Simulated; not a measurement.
# KSr$_{7}$S$_{8}$: input and output

Input file of the program:

```yaml
crystal:
  lattice:
    - [0.0, 6.07358208, 6.07358208]
    - [6.07358208, 0.0, 6.07358208]
    - [6.07358208, 6.07358208, 0.0]
  atoms:
    - { symbol: K, position: [0.0, 0.0, 0.0] }
    - { symbol: Sr, position: [0.0, 0.0, 0.5] }
    - { symbol: Sr, position: [0.0, 0.5, 0.0] }
    - { symbol: Sr, position: [0.0, 0.5, 0.5] }
    - { symbol: Sr, position: [0.5, 0.0, 0.0] }
    - { symbol: Sr, position: [0.5, 0.0, 0.5] }
    - { symbol: Sr, position: [0.5, 0.5, 0.0] }
    - { symbol: Sr, position: [0.5, 0.5, 0.5] }
    - { symbol: S, position: [0.25, 0.25, 0.25] }
    - { symbol: S, position: [0.25, 0.25, 0.75], spin: 0.1667 }
    - { symbol: S, position: [0.25, 0.75, 0.25], spin: 0.1667 }
    - { symbol: S, position: [0.25, 0.75, 0.75], spin: 0.1667 }
    - { symbol: S, position: [0.75, 0.25, 0.25], spin: 0.1667 }
    - { symbol: S, position: [0.75, 0.25, 0.75], spin: 0.1667 }
    - { symbol: S, position: [0.75, 0.75, 0.25], spin: 0.1667 }
    - { symbol: S, position: [0.75, 0.75, 0.75] }
kpoints:
  mp_grid: { grid: [3, 3, 3], shift: [0.0, 0.0, 0.0] }
magnetization:
  spin_polarized: true
scf:
  occupations: { method: fermi_dirac }
  lower_state_search: "off"
  max_iter: 200
hamiltonian:
  pseudopotentials: { kind: paw }
  xc: lda
basis:
  ecutwfc: 420
  fft_grid_basis: typed
output:
  forces: true
  stress: true
  eigenvalues: true
  bader: true
  populations: true
  elf: true
  write_potential: true
  volumetric_format: npy
  dos:
    e_range: [-12, 8]
    de: 0.05
    projected: { site_lists: { K: [K], S: [S], Sr: [Sr] } }
checkpoint:
  read: saved_state
```

The saved state is an earlier solution for the same cell, perhaps on another mesh. The state carries no moments; the state need not be the lowest.

Output (shortened):

```
Magnetization: 0.0000 μB (63.5000 up, 63.5000 down)
Absolute magnetization: 0.0000 μB (∫|ρ↑−ρ↓|, with the PAW one-centre terms)
Spin contamination: 0.0000 ħ² per cell (⟨S²⟩ above its minimum at these occupations)
Per-site moments (μB) at R_I (Å): [(1.214e-9, 1.2527), (-1.670e-9, 1.2527), (-1.670e-9, 1.2527), (-1.670e-9, 1.2527), (-1.670e-9, 1.2527), (-1.670e-9, 1.2527), (-1.670e-9, 1.2527), (3.754e-9, 1.2527), (1.127e-8, 1.2527), (4.094e-9, 1.2527), (4.094e-9, 1.2527), (4.094e-9, 1.2527), (4.094e-9, 1.2527), (4.094e-9, 1.2527), (4.094e-9, 1.2527), (1.127e-8, 1.2527)]
Free energy (F): -32594.6462 eV
Harris-Foulkes:  -32594.6462 eV  (|F-HF|=2.69e-10)
Internal energy: -32594.4150 eV  (E = F + TS)
E sigma→0 (E₀):  -32594.5306 eV
Entropy (-TS):   -0.2313 eV (-14.454 meV/atom)
Fermi energy:    4.8755 eV
--- Forces (eV/Å), atoms counted from 1 ---
  atom   1  K      0.0000     0.0000     0.0000
  atom   2  Sr     0.0000     0.0000     0.0000
  atom   3  Sr     0.0000     0.0000     0.0000
  atom   4  Sr     0.0000     0.0000     0.0000
  atom   5  Sr     0.0000     0.0000     0.0000
  atom   6  Sr     0.0000     0.0000     0.0000
  atom   7  Sr     0.0000     0.0000     0.0000
  atom   8  Sr     0.0000     0.0000     0.0000
  atom   9  S      0.0000     0.0000     0.0000
  atom  10  S      0.0000     0.0000     0.4826
  atom  11  S      0.0000     0.4826     0.0000
  atom  12  S     -0.4826     0.0000     0.0000
  atom  13  S      0.4826     0.0000     0.0000
  atom  14  S      0.0000    -0.4826     0.0000
  atom  15  S      0.0000     0.0000    -0.4826
  atom  16  S      0.0000     0.0000     0.0000
--- Stress (GPa, compression-positive) ---
       -3.5211       0.0000       0.0000
        0.0000      -3.5211       0.0000
        0.0000       0.0000      -3.5211
  P = ⅓ Tr σ = -3.5211 GPa (-35.211 kbar)
--- Bader charges: 16 sites ---
  site symbol  charge [e]  shift [e]    m [muB]
     0      K      0.7315     0.0000     0.0000
     1     Sr      1.4445     0.0000     0.0000
     2     Sr      1.4446     0.0000     0.0000
     3     Sr      1.4445     0.0000     0.0000
     4     Sr      1.4445     0.0000     0.0000
     5     Sr      1.4445     0.0000     0.0000
     6     Sr      1.4445     0.0000     0.0000
     7     Sr      1.4254     0.0000     0.0000
     8      S     -1.4117     0.0000     0.0000
     9      S     -1.3335     0.0000     0.0000
    10      S     -1.3335     0.0000     0.0000
    11      S     -1.3335     0.0000     0.0000
    12      S     -1.3335     0.0000     0.0000
    13      S     -1.3335     0.0000     0.0000
    14      S     -1.3335     0.0000     0.0000
    15      S     -1.4117     0.0000     0.0000
```

Origin: a cell with a point defect, so it need not be a known compound.

Cost: the run behind this (16 atoms in its input) took 37 s (wall time) on 2 threads (processor not recorded). The program was a development build.
